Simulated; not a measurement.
This trial cell of MgSe was written down by chemical analogy (P6_3/mmc, No. 194). Its size is a guess.

Space group P6_3/mmc (No. 194). a = 3.900 Å, b = 3.900 Å, c = 12.700 Å, α = 90.00°, β = 90.00°, γ = 120.00°
```
atom  site  symmetry       x       y       z
  Mg    4f       3m. 0.6667  0.3333  0.6250
  Se    2d      -6m2  0.3333  0.6667  0.7500
  Se    2a      -3m. 0.0000  0.0000  0.0000
```

All numbers below come from DFT PBE, scalar-relativistic, plane waves, PAW. Cutoff 420 eV, Gaussian smearing, Γ-centred meshes. Cell and atoms relax first on a coarse mesh, the cell is then made exact in the group found at 0.06 to 0.08 Å, and last on a converged mesh; the steps can't lower the symmetry of their start. No spin polarisation.

A guess keeps its type if space group and coordination stay and the shape of the cell changes little (axis ratios within about 15 %, angles within 6°); the volume may change.

Question: Does this structure survive the relaxation?

Answer: It keeps its type. The symmetry stays P6_3/mmc (No. 194). The volume per atom stays near 20.9 Å³. The shortest distance goes from 2.76 Å (Mg–Se) to 2.75 Å (Mg–Se). The ratio c/a of the conventional cell changes by a factor of 1.01. Counting neighbours within 15 % of an atom's shortest distance, the start has Mg 6, Se 6 and the end Mg 6, Se 6.

Formation energies are uncorrected and refer to the elements' standard structures at the same level.

Question: At what energy does it end?

Answer: −1.239 eV/atom.

The last run used a 12×12×2 mesh (in the run's order of axes) for its 8-atom cell and Gaussian smearing of 0.02 eV. The reference form of Se is held partly by dispersion forces, which this level lacks. Symmetry constrained the relaxation, so the result can be a saddle point. Another cell of the same search, in P6_3mc, lies 22 meV/atom lower, so this cell isn't the stable form at this level.

Cost: 3 of the runs behind this (PBE cell relaxation; inputs of 4 to 8 atoms) needed 4.7 to 30 s of wall time each, on one thread of AMD EPYC 9R45 (Zen 5). Launch command: `dft run input.yaml --threads 1 --pin off --max-ram 2560MiB --backend cpu --events-out ev --progress --plain --runs-dir out`. The hosts were shared, so the times are rough. The program was a development build.
